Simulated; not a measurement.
The cell is Al₃GaN₄ as one 8-atom ordering (Amm2) on the zincblende lattice; cell and atoms were relaxed with r2SCAN. The symmetry is Amm2 (No. 38, orthorhombic); conventional cell a = 3.114 Å, b = 6.227 Å, c = 8.798 Å, 10.66 Å³ an atom. Al has 4 N at 1.89–1.91 Å; Al has 4 N at 1.88–1.90 Å; Ga has 4 N at 1.93–1.95 Å; N has 4 Al at 1.90–1.91 Å; N has 3 Al at 1.89 Å and 1 Ga at 1.95 Å; N has 2 Al at 1.88 Å and 2 Ga at 1.93 Å.

```
Al Ga N
1.0
     3.11363    0.00000    0.00000
     0.00000    3.11353    4.39877
     0.00000   -3.11353    4.39877
Al Ga N
3 1 4
Direct
  0.00000 0.00013 0.00013
  0.50000 0.00049 0.49958
  0.50000 0.49958 0.00049
  0.00000 0.49984 0.49984
  0.50000 0.12512 0.12512
  0.00000 0.11691 0.62751
  0.00000 0.62751 0.11691
  0.50000 0.63041 0.63041
```

The questions ask for values computed with an electronic-structure code on this geometry. Values at 0 K without nuclear motion; no magnetic order is allowed, and the phase may be a hypothetical one.

**Question.** What gap does r2SCAN give, and where are the band edges?

**Answer.** The r2SCAN gap is indirect, 3.79 eV (Γ to T), below the direct gap of 3.85 eV at Γ.

**Question.** Estimate the gap with PBE on 8×6×6.

**Answer.** The PBE gap is indirect, 3.24 eV (Γ to T), below the direct gap of 3.30 eV at Γ. The gap differs by -0.55 eV from r2SCAN's.

**Question.** Estimate the gap with PBE+SOC on 8×6×6.

**Answer.** PBE+SOC gives an indirect gap of 3.24 eV, from Γ to T; the least direct gap is 3.30 eV at Γ. Spin-orbit coupling itself accounts for -0.001 eV. The gap differs by -0.55 eV from r2SCAN's.

**Question.** What does HSE06 give for the gap (6×4×4 mesh)?

**Answer.** HSE06 gives an indirect gap of 4.40 eV, from Γ to T; the least direct gap is 4.47 eV at Γ. The gap differs by +0.61 eV from r2SCAN's.

**Question.** Estimate the gap with PBE0 on 6×4×4.

**Answer.** PBE0 gives an indirect gap of 5.13 eV, from Γ to T; the least direct gap is 5.20 eV at Γ. The gap differs by +1.34 eV from r2SCAN's.

**Question.** What are ε∞ and the Born charges with r2SCAN?

**Answer.** The electronic dielectric tensor ε∞ is 4.52 in all directions. Born charges, averaged over directions: Al +2.56 to +2.59, Ga +2.53, N -2.61 to -2.52 e.

Only the levels marked +SOC include spin-orbit coupling.

The meshes of the hybrids are coarse, so their gaps aren't converged to the digits shown.

Cost: 8 timed runs behind this (inputs of 8 atoms) took 2.4 to 43 s of wall time each (median 11 s), on 4 threads of AMD EPYC 9R45 (Zen 5). Among them: PBE band structure, 2.4 s; r2SCAN single point, 3.4 s; r2SCAN relaxation, 7.1 s; PBE relaxation, 11 s; HSE06 single point, 43 s; PBE0 single point, 43 s. Launch command: `dft run input.yaml --threads 4 --pin off --max-ram 6451MiB --backend cpu --events-out ev --progress --plain --runs-dir out`. Each time covers all that its run computed. The hosts were shared, so the times are rough. The program was a development build.
